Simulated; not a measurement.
## Kick test of a cell of TaW

It was reached by relaxing an invented guess, and it needn't be the stable form of this composition.

Theory: DFT PBE, scalar-relativistic, plane waves, PAW. Plane waves to 420 eV, a k mesh through Γ of 10×10×4 on the computed 8-atom cell and Gaussian smearing (0.10 eV); no spin polarisation.

The cell below (8 atoms, space group P4/nmm (No. 129)) is relaxed within its symmetry.

```
Ta W
1.0
     3.23777    0.00000    0.00000
     0.00000    3.23777    0.00000
     0.00000    0.00000   13.01948
Ta W
4 4
Cartesian
  0.0000 1.6189 10.5934
  1.6189 0.0000 5.6301
  0.0000 1.6189 7.3893
  1.6189 0.0000 2.4261
  1.6189 0.0000 12.2642
  1.6189 0.0000 8.9788
  0.0000 1.6189 0.7552
  0.0000 1.6189 4.0407
```

For the test it was strained at random (σ = 1.5 % a component), the atoms were moved at random (σ = 0.05 Å), and all was relaxed again on a coarse 6×6×2 mesh (in the run’s order of axes) with 0.20 eV smearing, with no symmetry imposed.

These runs have no spin–orbit coupling, which can matter for Ta and W.

Problem. Does it come back?

Solution. It returns, within 1 meV/atom of the unmoved cell on that mesh and with the same symmetry when read at 0.1 Å. So it is stable against the distortions that fit this cell and that this random move excites. Modes that don't fit the cell aren't tested.

Wall time of the runs with 8 atoms in the input, where recorded: PBE single point, 3.9 s; PBE cell relaxation (2 runs), 74 to 90 s each. They ran on one thread of Intel Xeon 6975P-C (Granite Rapids). Launch command: `dft run input.yaml --threads 1 --pin off --max-ram 2560MiB --backend cpu --events-out ev --progress --plain --runs-dir out`. This isn't a like-for-like benchmark. The hosts were shared, and the program was a development build.
